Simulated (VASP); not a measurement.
# CsH (R-3m) in VASP: further runs

One crystal, CsH, is run at these levels: HSE06, PBE; tasks: single point.

Everything below comes from runs of VASP 6.6.1. Logs are shortened: lines on timing, memory, paths and dates and some standing lists are left out, and cuts for length are marked.

## (1) The cell of the first run

It takes space group R-3m (No. 166, trigonal). Conventional cell: a = 5.219 Å, b = 5.219 Å, c = 6.850 Å, α = 90.00°, β = 90.00°, γ = 120.00°. Around Cs (site symmetry -3m) lie 8 H at 3.22 to 3.43 Å. Around H (site symmetry -3m) lie 8 Cs at 3.22 to 3.43 Å.

The cell was built by a generator and needn't be a form met in nature.

## (2) Single point, HSE06 (epitaxial_111 strain -3.2%)

The input, POSCAR:

```
CsH
1.0
    3.7787657201      0.0880760037      0.0880760037
    0.0880760037      3.7787657201      0.0880760037
    0.0880760037      0.0880760037      3.7787657201
Cs H
1 1
Direct
    0.0000000000      0.0000000000      0.0000000000
    0.5000000000      0.5000000000      0.5000000000
```

The input, INCAR.step1:

```
PREC     = Accurate       # precision mode
ENCUT    = 520            # plane-wave cutoff, eV
EDIFF    = 1E-5           # SCF threshold, eV
ISMEAR   = 0              # smearing method
SIGMA    = 0.01           # smearing width, eV
LREAL    = F              # projectors in reciprocal space
LASPH    = T              # aspherical terms in the spheres
NELM     = 100            # most SCF steps
ALGO     = Normal         # electronic algorithm
ISIF     = 2              # what is computed and relaxed
LWAVE    = T              # write WAVECAR
NBANDS   = 12             # bands
GGA      = PE             # functional
```

The input, INCAR.step2:

```
PREC     = Accurate       # precision mode
ENCUT    = 520            # plane-wave cutoff, eV
EDIFF    = 1E-6           # SCF threshold, eV
ISMEAR   = 0              # smearing method
SIGMA    = 0.01           # smearing width, eV
LREAL    = F              # projectors in reciprocal space
LASPH    = T              # aspherical terms in the spheres
NELM     = 100            # most SCF steps
ALGO     = Normal         # electronic algorithm
ISIF     = 2              # what is computed and relaxed
LWAVE    = F              # write WAVECAR
LCHARG   = T              # write CHGCAR
GGA      = PE             # functional
LHFCALC  = T              # exact exchange
HFSCREEN = 0.2079         # screening, 1/A
PRECFOCK = Normal       
LELF     = T              # ELF
LVHAR    = T            
NBANDS   = 12             # bands
ISTART   = 1
```

The input, KPOINTS:

```
Automatic mesh
0
Gamma
  4 4 4
```

Potentials or basis: VASP PAW PBE potentials, release 64 (Cs_sv, H).

Command:

```console
$ cat potpaw_PBE.64/Cs_sv/POTCAR potpaw_PBE.64/H/POTCAR > POTCAR
$ cp INCAR.step1 INCAR
$ mpirun -np 1 vasp_std > vasp.out
$ cp INCAR.step2 INCAR
$ mpirun -np 1 vasp_std > vasp.out
```

OUTCAR:

```text
PREC = Accurate
   ENCUT = 520
   EDIFF = 1E-6
   ISMEAR = 0
   LREAL = F
   LASPH = T
   NELM = 100
   ISIF = 2
   GGA = PE
   LHFCALC = T
   HFSCREEN = 0.2079
   PRECFOCK = Normal
   ISTART = 1

 ion  position               nearest neighbor table
   1  0.000  0.000  0.000-
   2  0.500  0.500  0.500-

  LATTYP: Found a trigonal (rhomboedric) cell.
 ALAT       =     3.7808180507
 COS(alpha) =     0.0471083661

  Lattice vectors:

 A1 = (   3.7787657201,   0.0880760037,   0.0880760037)
 A2 = (   0.0880760037,   3.7787657201,   0.0880760037)
 A3 = (   0.0880760037,   0.0880760037,   3.7787657201)

Analysis of symmetry for initial positions (statically):
=====================================================================
 Subroutine PRICEL returns:
 Original cell was already a primitive cell.

 Routine SETGRP: Setting up the symmetry group for a
 trigonal (rhombohedral) supercell.

 Subroutine GETGRP returns: Found 12 space group operations
 (whereof 12 operations were pure point group operations)
 out of a pool of 12 trial point group operations.

The static configuration has the point symmetry D_3d.

Analysis of symmetry for dynamics (positions and initial velocities):
=====================================================================
 Subroutine PRICEL returns:
 Original cell was already a primitive cell.

 Routine SETGRP: Setting up the symmetry group for a
 trigonal (rhombohedral) supercell.

 Subroutine GETGRP returns: Found 12 space group operations
 (whereof 12 operations were pure point group operations)
 out of a pool of 12 trial point group operations.

The dynamic configuration has the point symmetry D_3d.

 Subroutine INISYM returns: Found 12 space group operations
 (whereof 12 operations are pure point group operations),
 and found     1 'primitive' translations

----------------------------------------------------------------------------------------

                                     Primitive cell

  volume of cell :      53.8707

  direct lattice vectors                    reciprocal lattice vectors
     3.778765720  0.088076004  0.088076004     0.264917963 -0.006034102 -0.006034102
     0.088076004  3.778765720  0.088076004    -0.006034102  0.264917963 -0.006034102
     0.088076004  0.088076004  3.778765720    -0.006034102 -0.006034102  0.264917963

  length of vectors
     3.780818051  3.780818051  3.780818051     0.265055368  0.265055368  0.265055368

  position of ions in fractional coordinates (direct lattice)
     0.000000000  0.000000000  0.000000000
     0.500000000  0.500000000  0.500000000

  ion indices of the primitive-cell ions
   primitive index   ion index
                 1           1
                 2           2

----------------------------------------------------------------------------------------

 KPOINTS: Automatic mesh

Automatic generation of k-mesh.
 Grid dimensions read from file:
 generate k-points for:    4    4    4

 Generating k-lattice:

  Cartesian coordinates                     Fractional coordinates (reciprocal lattice)
     0.066229491 -0.001508525 -0.001508525     0.250000000 -0.000000000  0.000000000
    -0.001508525  0.066229491 -0.001508525    -0.000000000  0.250000000  0.000000000
    -0.001508525 -0.001508525  0.066229491     0.000000000  0.000000000  0.250000000

  Length of vectors
     0.066263842  0.066263842  0.066263842

  Shift w.r.t. Gamma in fractional coordinates (k-lattice)
     0.000000000  0.000000000  0.000000000

 Subroutine IBZKPT returns following result:
 ===========================================

 Found     13 irreducible k-points:

 Following reciprocal coordinates:
            Coordinates               Weight
  0.000000  0.000000  0.000000      1.000000
  0.250000 -0.000000 -0.000000      6.000000
  0.500000 -0.000000 -0.000000      3.000000
  0.250000  0.250000 -0.000000      6.000000
  0.500000  0.250000 -0.000000     12.000000
 -0.250000  0.250000  0.000000      6.000000
  0.500000  0.500000 -0.000000      3.000000
  0.250000  0.250000  0.250000      2.000000
  0.500000  0.250000  0.250000      6.000000
 -0.250000  0.250000  0.250000      6.000000
  0.500000  0.500000  0.250000      6.000000
 -0.250000  0.500000  0.250000      6.000000
  0.500000  0.500000  0.500000      1.000000
   k-points           NKPTS =     13   k-points in BZ     NKDIM =     64   number of bands    NBANDS=     12
   number of dos      NEDOS =    301   number of ions     NIONS =      2
   total plane-waves  NPLWV =  21952
   dimension x,y,z NGX =    28 NGY =   28 NGZ =   28
   dimension x,y,z NGXF=    56 NGYF=   56 NGZF=   56
   ions per type =               1   1
   NGX,Y,Z   is equivalent  to a cutoff of  12.31, 12.31, 12.31 a.u.
   NGXF,Y,Z  is equivalent  to a cutoff of  24.62, 24.62, 24.62 a.u.
 SYSTEM =  unknown system
   PREC   = accura    normal or accurate (medium, high low for compatibility)
   ISTART =      1    job   : 0-new  1-cont  2-samecut
   ICHARG =      0    charge: 1-file 2-atom 10-const
   ISPIN  =      1    spin polarized calculation?
   LNONCOLLINEAR =      F non collinear calculations
   LSORBIT =      F    spin-orbit coupling
   LASPH  =      T    aspherical Exc in radial PAW
   ENCUT  =  520.0 eV  38.22 Ry    6.18 a.u.   7.03  7.03  7.03*2*pi/ulx,y,z
   NELM   =    100;   NELMIN=  2; NELMDL=  0     # of ELM steps
   EDIFF  = 0.1E-05   stopping-criterion for ELM
   LREAL  =      F    real-space projection
   EDIFFG = 0.1E-04   stopping-criterion for IOM
   NSW    =      0    number of steps for IOM
   IBRION =     -1    ionic relax: 0-MD 1-quasi-New 2-CG
   NFREE  =      0    steps in history (QN), initial steepest desc. (CG)
   ISIF   =      2    stress and relaxation
   ISYM   =      3    0-nonsym 1-usesym 2-fastsym
   POTIM  = 0.5000    time-step for ionic-motion
   TEBEG  =    0.0;   TEEND  =   0.0 temperature during run
   PSTRESS=    0.0 pullay stress
   NELECT =      10.0000    total number of electrons
   NUPDOWN=      -1.0000    fix difference up-down
   EMIN   =  10.00;   EMAX   =-10.00  energy-range for DOS
   EFERMI =   0.00;   METHOD = LEGACY
   ISMEAR =     0;   SIGMA  =   0.01  broadening in eV -4-tet -1-fermi 0-gaus
   EFERMI_NEDOS =   21; number of points for ismear=-14 and -15
   IALGO  =     38    algorithm
   IMIX   =      1    mixing-type and parameters
     AMIX     =   0.40;   BMIX     =  1.00
     AMIX_MAG =   1.60;   BMIX_MAG =  1.00
  volume/ion in A,a.u.               =      26.94       181.77
  Fermi-wavevector in a.u.,A,eV,Ry     =   0.933879  1.764776 11.866051  0.872130
  Thomas-Fermi vector in A             =   2.060626
   LORBIT       =      0    0 simple, 1 ext, 2 COOP (PROOUT), +10 PAW based schemes
   GGA     = PE    functional components
   LHFCALC =     T    Hartree Fock is set to
   PRECFOCK=normal    Normal, Fast or Accurate (Low or Medium for compatibility)
   ENCUT4O =  -1.0   cutoff for four orbital integrals eV
   NKREDX  =     1    reduce k-point grid by
   NKREDY  =     1    reduce k-point grid by
   NKREDZ  =     1    reduce k-point grid by
   AEXX    =    0.2500 exact exchange contribution
   HFSCREEN=    0.2079 screening length (either q_TF or 0.3 A-1)
   HFSCREENC=   0.2079 screening length for correlation (either q_TF or 0.3 A-1)
   ENCUTFOCK=  -1.0 apply spherical cutoff to Coloumb kernel
   IVDW    =     0    specifies the selected vdW correction
   LEPSILON=     F    determine dielectric tensor
   LRPA    =     F    only Hartree local field effects (RPA)
 non-spin polarized calculation
 Gauss-broadening in eV      SIGMA  =   0.01
  energy-cutoff  :      520.00
  volume of cell :       53.87
 maximum number of plane-waves:      1478
  NGX = 24; NGY = 24; NGZ = 24

 number of electron      10.0000001 magnetization

 Free energy of the ion-electron system (eV)
  ---------------------------------------------------
  ext. energy  EPLUGINS =         0.00000000
  ---------------------------------------------------
  free energy    TOTEN  =        -5.09939395 eV

  energy without entropy =       -5.09939395  energy(sigma->0) =       -5.09939395

 E-fermi :   0.2468     XC(G=0):  -6.7707

 val. band max:        0.2048475113   @ k =   0.5000   0.5000   0.5000
 cond. band min:       3.5549486854   @ k =   0.5000   0.5000   0.5000
 fundamental gap:      3.3501011741
 Fermi energy:         0.2468354047

 k-point     1 :       0.0000    0.0000    0.0000
  band No.  band energies     occupation
      1     -23.1443      2.00000
      2      -8.1110      2.00000
      3      -8.1110      2.00000
      4      -8.0660      2.00000
      5      -1.9622      2.00000
      6       4.6067      0.00000
      7       4.6067      0.00000
      8       8.7569      0.00000
      9      11.0580      0.00000
     10      11.0580      0.00000
     11      11.4056      0.00000
     12      11.5850      0.00000

 k-point     2 :       0.2500   -0.0000   -0.0000
  band No.  band energies     occupation
      1     -23.0506      2.00000
      2      -9.0680      2.00000
      3      -8.0247      2.00000
      4      -7.9985      2.00000
      5      -1.0605      2.00000
      6       4.9713      0.00000
      7       5.0427      0.00000
      8       8.4510      0.00000
      9       8.5658      0.00000
     10       8.8490      0.00000
     11      11.2824      0.00000
     12      12.8955      0.00000

 k-point     3 :       0.5000   -0.0000   -0.0000
  band No.  band energies     occupation
      1     -22.9531      2.00000
      2      -9.8526      2.00000
      3      -7.9353      2.00000
      4      -7.9136      2.00000
      5      -0.0509      2.00000
      6       3.8398      0.00000
      7       5.4153      0.00000
      8       7.4758      0.00000
      9       7.6253      0.00000
     10      11.1004      0.00000
     11      11.5394      0.00000
     12      12.2445      0.00000
[... 121 lines left out ...]
 k-point    12 :      -0.2500    0.5000    0.2500
  band No.  band energies     occupation
      1     -22.7780      2.00000
      2      -9.4962      2.00000
      3      -8.6662      2.00000
      4      -8.6456      2.00000
      5      -0.6323      2.00000
      6       4.9562      0.00000
      7       5.8587      0.00000
      8       7.8681      0.00000
      9       8.0846      0.00000
     10       8.7298      0.00000
     11      10.9884      0.00000
     12      13.8375      0.00000

 k-point    13 :       0.5000    0.5000    0.5000
  band No.  band energies     occupation
      1     -22.6027      2.00000
      2      -9.3278      2.00000
      3      -9.1354      2.00000
      4      -9.1354      2.00000
      5       0.2048      2.00000
      6       3.5549      0.00000
      7       3.9729      0.00000
      8       3.9729      0.00000
      9      12.9120      0.00000
     10      13.7131      0.00000
     11      13.7139      0.00000
     12      13.7836      0.00000

------------------------ aborting loop because EDIFF is reached ----------------------------------------

  FORCE on cell =-STRESS in cart. coord.  units (eV):
  Direction    XX          YY          ZZ          XY          YZ          ZX
  --------------------------------------------------------------------------------------
  -------------------------------------------------------------------------------------
  Total        0.2343367      0.2343367      0.2343367     -0.0632655     -0.0632655     -0.0632655
  in kB        6.9694474      6.9694474      6.9694474     -1.8815891     -1.8815891     -1.8815891
  external PRESSURE =       6.9694474 kB  Pullay stress =       0.0000000 kB

 VOLUME and BASIS-vectors are now :
 -----------------------------------------------------------------------------
  energy-cutoff  :      520.00
  volume of cell :       53.87
      direct lattice vectors                 reciprocal lattice vectors
     3.778765720  0.088076004  0.088076004     0.264917963 -0.006034102 -0.006034102
     0.088076004  3.778765720  0.088076004    -0.006034102  0.264917963 -0.006034102
     0.088076004  0.088076004  3.778765720    -0.006034102 -0.006034102  0.264917963

 POSITION                                       TOTAL-FORCE (eV/Angst)
 -----------------------------------------------------------------------------------
      0.00000      0.00000      0.00000         0.000000     -0.000000      0.000000
      1.97746      1.97746      1.97746        -0.000000      0.000000      0.000000
 -----------------------------------------------------------------------------------
    total drift:                                0.000004      0.000011     -0.000015

  FREE ENERGIE OF THE ION-ELECTRON SYSTEM (eV)
  ---------------------------------------------------
  free  energy   TOTEN  =        -5.0993939489 eV

  energy  without entropy=       -5.0993939489  energy(sigma->0) =       -5.09939395
```

Wall time 91 s (1 thread of Intel Xeon Platinum 8488C (Sapphire Rapids), shared host); peak memory 0.26 GiB.

What came out:

```
Free energy            : -5.0994 eV
Pressure               : 0.7 GPa
Band gap on the k mesh : 3.35 eV, direct
```

Stress tensor (GPa, compression positive):
```
 0.70 -0.19 -0.19
-0.19  0.70 -0.19
-0.19 -0.19  0.70
```

Levels at points of the mesh, in eV from the valence-band top:
| k point | band 2 | band 3 | band 4 | band 5 | band 6 | band 7 | band 8 | band 9 |
| --- | --- | --- | --- | --- | --- | --- | --- | --- |
| (0.00, 0.00, 0.00) | -8.32 | -8.32 | -8.27 | -2.17 | 4.40 | 4.40 | 8.55 | 10.85 |
| (0.50, 0.00, 0.00) | -10.06 | -8.14 | -8.12 | -0.26 | 3.63 | 5.21 | 7.27 | 7.42 |
| (0.50, 0.50, 0.00) | -9.72 | -9.59 | -7.97 | -1.40 | 5.52 | 7.49 | 7.81 | 8.26 |
| (0.50, 0.50, 0.50) | -9.53 | -9.34 | -9.34 | 0.00 | 3.35 | 3.77 | 3.77 | 12.71 |

Caveat: the PAW data sets were made with another functional, which shifts forces and pressure a little; spin-orbit coupling is left out, which moves the levels of the heavy elements.

(Continued in part 2 of 2.)
